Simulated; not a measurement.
ZrO2, ZrS2, ZrSe2: one prototype (1T monolayer), with O, S, Se on the same site. Each was relaxed with r2SCAN in a PAW code, and the gaps are read on those cells (d direct, i indirect). Simulated, non-magnetic, generated structures, which need not be known phases.

| compound | a (Å) | gap, PBE (eV) | gap, r2SCAN (eV) | gap, HSE06 (eV) |
| --- | --- | --- | --- | --- |
| ZrO2 | 3.266 | 4.46 i (K–Γ (0.50) → K) | 4.99 i (K–Γ (0.50) → K) | 6.12 i (K–Γ (0.50) → K) |
| ZrS2 | 3.693 | 1.25 i (Γ → M) | 1.59 i (Γ → M) | 2.08 i (Γ → M) |

Problem. Fill in the row for ZrSe2.

Solution.
```tsv
compound	a (Å)	gap, PBE (eV)	gap, r2SCAN (eV)	gap, HSE06 (eV)
ZrSe2	3.811	0.58 i (Γ → M)	0.90 i (Γ → M)	1.26 i (Γ → M)
```
Around Zr lie 6 Se at 2.70 Å; around Se lie 3 Zr at 2.70 Å.

The runs are scalar-relativistic, without spin-orbit coupling.

Where an edge lies off the special points, it is a point of the mesh or the k point where a search put PBE's edge or least direct gap, reused for the other functionals, whose own edges may lie a little apart.

The meshes of the hybrids are coarse, so their gaps aren't converged to the digits shown.

Timing: 10 of the runs behind this (inputs of 3 atoms) needed 4.4 to 57 s of wall time each (median 10 s), on 2 threads of AMD EPYC 7R13 (Zen 3), plus one NVIDIA H100 GPU for 6 of the runs. The hosts were shared, and the program was a development build.
